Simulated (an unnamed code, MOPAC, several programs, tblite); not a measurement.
Energy against volume for MgCdTe2, ordered on the zincblende lattice (R3m) with 4 atoms a cell, at fixed shape and fractional coordinates, computed by several methods (PBE and r2SCAN, where shown, with plane waves in the unnamed code); the cell shown is that of r2SCAN. With free coordinates or axes held, a curve is too stiff, and on another method's shape its minimum isn't the method's own volume. The symmetry is R3m (No. 160, trigonal); a = 4.609 Å, c = 22.510 Å in the conventional setting, 34.51 Å³ an atom. Mg is surrounded by 4 Te at 2.80 Å; Cd is surrounded by 4 Te at 2.84 Å; Te is surrounded by 3 Mg at 2.80 Å and 1 Cd at 2.84 Å; Te is surrounded by 1 Mg at 2.80 Å and 3 Cd at 2.84 Å. The structure was generated, not taken from experiment, and needn't be the ground state; spin polarisation is off. Energies count from each curve's lowest point; fits are third-order Birch-Murnaghan.

Space group R3m:H (No. 160). a = 4.609 Å, b = 4.609 Å, c = 22.510 Å, α = 90.00°, β = 90.00°, γ = 120.00°
```
atom  site  symmetry       x       y       z
  Mg    3a        3m  0.0000  0.0000  0.0008
  Cd    3a        3m  0.3333  0.6667  0.1661
  Te    3a        3m  0.3333  0.6667  0.0400
  Te    3a        3m  0.6667  0.3333  0.2097
```

Q: r2SCAN, on the shape of its own relaxed cell, gives
```csv
V (Å³/atom),E (meV/atom)
32.443,16.83
33.479,3.97
34.514,0.00
35.550,3.60
36.585,13.65
```
What equilibrium volume and bulk modulus follow?

A: V₀ = 34.51 Å³ an atom and B₀ = 39 GPa.

PM7 (MOPAC), on the shape of the cell shown, as a cluster of 108 atoms at the zone centre:
```
V (Å³/atom)  E (meV/atom)
     30.373          0.00
     32.443        167.57
     34.514        407.22
     36.585        684.79
     38.656        979.08
```
The lowest point is an end point, so the minimum isn't bracketed.

GFN2-xTB (tblite), on the shape of the cell shown, as a cluster of 108 atoms at the zone centre:
```csv
V (Å³/atom),E (meV/atom)
30.373,100.88
32.443,28.94
34.514,0.00
36.585,1.10
38.656,23.27
```
V₀ = 35.43 Å³ an atom and B₀ = 34 GPa.

light PBE (260 eV, its own mesh), on the shape of the cell shown:
```tsv
V (Å³/atom)	E (meV/atom)
31.753	96.33
33.134	79.08
34.514	85.13
35.895	0.00
37.275	17.78
38.656	8.65
```
The points scatter about a smooth fit, as a low cutoff and a light mesh can make them, so no fit is quoted.

GFN1-xTB (tblite), on the shape of the cell shown, as a cluster of 108 atoms at the zone centre:

| V (Å³/atom) | E (meV/atom) |
| --- | --- |
| 30.373 | 33.12 |
| 32.443 | 0.00 |
| 34.514 | 7.91 |
| 36.585 | 43.97 |
| 38.656 | 99.57 |

This method gives a far smaller gap than DFT, or none.
V₀ = 32.99 Å³ an atom and B₀ = 45 GPa.

No spin-orbit coupling is included; it can move band edges with weight on the heavy atoms by tenths of an eV.

Wall times, where recorded: PBE single point in the unnamed code (6 runs, 4 atoms), 0.54 to 0.98 s each on 2 threads; r2SCAN single point in the unnamed code (5 runs, 4 atoms), 11 to 12 s each on 2 threads. They ran on Arm Neoverse V2. The times give a sense of scale, and aren't a controlled comparison. The hosts were shared, so the times are rough. The unnamed code was a development build.
